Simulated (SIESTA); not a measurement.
# SiSe2 under changes of volume

One of the cells (24.556 Å³/atom); the others are scaled copies at fixed shape and fractional positions:

```xyz
3
Lattice="0.0013 3.3278 3.3278 3.3278 0.0013 3.3278 3.3278 3.3278 0.0013" Properties=species:S:1:pos:R:3 pbc="T T T"
Si    0.0000    0.0000    0.0000
Se    4.9927    4.9927    4.9927
Se    1.6643    1.6643    1.6643
```

The cell was built by a generator and needn't be a form met in nature.

* Program: SIESTA 5.4.2
* Functional: PBE
* Potentials or basis: PseudoDojo 0.4 standard (PBE files)
* Basis: DZ (energy shift 0.002 Ry)
* Grid cutoff: 500 Ry
* Energy shift: 0.002 Ry
* k mesh: 5 × 5 × 5
* Occupations: fermi-dirac, width 0.05 eV
* Spin: no spin polarisation

```csv
volume (Å³/atom),energy over the lowest point (meV/atom),pressure (GPa)
23.082,14.53,3.6
23.573,5.87,2.2
24.065,1.23,1.0
24.556,0.00,0.0
25.047,1.67,-1.0
25.538,?,?
26.029,12.98,-2.5
```

Task: What does the run at 25.538 Å³/atom give?

Result: Energy over the lowest point 6.10 meV/atom; pressure -1.8 GPa.

Worked out: A Birch-Murnaghan fit of order 3 (a polynomial in V^(-2/3)) to the other rows has its minimum at 24.50 Å³/atom with B0 = V·E''(V) = 50 GPa and B' = 5.2 at fixed shape and positions, which overstates the stiffness. It gives 6.16 meV/atom at 25.538 Å³/atom, against the run's 6.10, and -dE/dV = -1.9 GPa, against -1.8.

Energies are extrapolated to zero smearing.

Caveats: the basis has no polarisation orbitals; semicore shells carry a single zeta, which can move pressures by several GPa and volumes by a few percent; the basis of atomic orbitals isn't converged, which shifts pressures, moduli and gaps.

Run times: 7 timed runs behind this (PBE single point; inputs of 3 atoms) needed 6.7 to 7.8 s of wall time each (median 7.2 s), on one thread of Arm Neoverse V2. Launch command of the longest: `siesta SiSe2.fdf > SiSe2.out 2>&1`. The hosts were shared, so the times are rough.
